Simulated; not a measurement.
**WO3 at a changed volume — O-17 NMR of the central transition**

Cell: a computed structure from the Materials Project (it need not be an observed phase), relaxed with PBE at fixed cell and then changed (volume scaled by 1.06).

Space group P4/ncc:1 (No. 130); a = 5.3393, c = 8.0541 Å.

```
site  Wyckoff  site symmetry       x       y       z
   W       4c            4..  0.0000  0.5000  0.2161
  O5       8f            ..2  0.2982  0.2982  0.7500
 O13       4c            4..  0.0000  0.5000  0.9938
```

One atom of each set is listed.

Level of theory: DFT, PBE, plane waves and PAW (field gradients read without the response of the frozen cores, which leaves them typically 4 to 6 % off), scalar-relativistic, 420 eV cutoff, Γ-centred 4×4×3 k-points, Fermi–Dirac smearing 0.02 eV.

O-17 has I = 5/2 and Q = -25.58 mb (Pyykkö 2018); at 23.5 T its Larmor frequency is ν₀ = 135.7 MHz. Only the quadrupole interaction is simulated: positions count from each site's isotropic chemical shift, and J coupling is left out, as are shift anisotropy and dipolar coupling, which fast spinning averages.

Problem. What does the O-17 spectrum (fast magic-angle spinning) show for each site?

Solution. 

```json
{"site": "O5", "first shell": "2 W at 1.94 Å, angle 158°", "C_Q (MHz)": "-3.33", "η": "0.42", "P_Q (MHz)": "3.42", "δ_QIS (ppm)": "-3.82", "breadth (kHz)": "1.20"}
{"site": "O13", "first shell": "2 W at 1.79–2.24 Å, angle 180°", "C_Q (MHz)": "-1.53", "η": "0.00", "P_Q (MHz)": "1.53", "δ_QIS (ppm)": "-0.767", "breadth (kHz)": "0.223"}
```

δ_QIS = −(ν_Q²/30ν₀²)[I(I+1) − 3/4](1 + η²/3) × 10⁶ ppm with ν_Q = 3|C_Q|/[2I(2I−1)]; it falls as 1/B₀² in ppm, and the breadth as 1/B₀ in kHz.

An axis of threefold or higher order runs through O13, so V_zz lies along it and η is zero. At O5 V_zz points along the line of its two bonds (within 11°).

Without spin–orbit coupling the gradients at and beside W can be off by some per cent, at some sites by more. At this changed cell the PBE pressure is -9 GPa. The atoms aren't relaxed in the changed cell (largest force 1.3 eV/Å).

The run behind this (16 atoms in its input) needed 8.9 s on one thread of AMD EPYC 9R14 (Zen 4), with a peak memory of 0.57 GiB. Launch command: `dft run input.yaml --threads 1 --pin off --max-ram 3072MiB --backend cpu --events-out ev --progress --plain --runs-dir out`. The host was shared with other jobs. The program was a development build.
